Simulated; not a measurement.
Wanted: the native input for a run.

* Task: single point
* Functional: PBE
* Potentials or basis: built-in PAW
* Cutoff: 420 eV (not typed: the program's choice for these potentials)
* k mesh: 12 × 12 × 12
* Occupations: gaussian, width 0.027 eV
* Spin: no spin polarisation

HfC:

```
Hf C
1.0
    -1.39667    2.49718    1.84734
     1.39667   -2.49718    1.84734
     1.39667    2.49718   -1.84734
Hf C
1 1
Direct
  0.98471 0.98471 0.00000
  0.67945 0.17945 0.50000
```

The cell was built by a generator and needn't be a form met in nature.

The input as run:

input.yaml

```yaml
crystal:
  lattice:
    - [-1.39667323, 2.49718051, 1.84733673]
    - [1.39667323, -2.49718051, 1.84733673]
    - [1.39667323, 2.49718051, -1.84733673]
  atoms:
    - { symbol: Hf, position: [0.98471183, 0.98471183, 0.0] }
    - { symbol: C, position: [0.67945483, 0.17945483, 0.5] }
hamiltonian:
  xc: pbe
  pseudopotentials: { kind: paw }
kpoints:
  mp_grid: { grid: [12, 12, 12] }
scf:
  occupations: { method: gaussian, width: 0.027 }
output:
  forces: true
  stress: true
  eigenvalues: true
```

Potentials or basis: built-in PAW.

The run is started by

```console
$ dft run input.yaml --threads 2 --pin off --max-ram 5632MiB --backend cpu --events-out ev --progress --plain --runs-dir out
```

Results of the run:

The pressure is 66.7 GPa. The largest force is 11.484 eV/Å and the band gap on the k mesh is 0.38 eV, indirect (least direct gap 0.87 eV).

Caveat: the pressure on the cell as given is tens of GPa; the pressure holds a Pulay correction of +0.4 GPa for the finite cutoff; spin-orbit coupling is left out, which moves the levels of the heavy elements; forces of over 1 eV/Å show positions far from the minimum, so gaps and moduli don't describe the material at rest.

Run time: 8.8 s on 2 threads of Intel(R) Xeon(R) Processor @ 2.70GHz, on a shared host, peak memory 0.46 GiB.
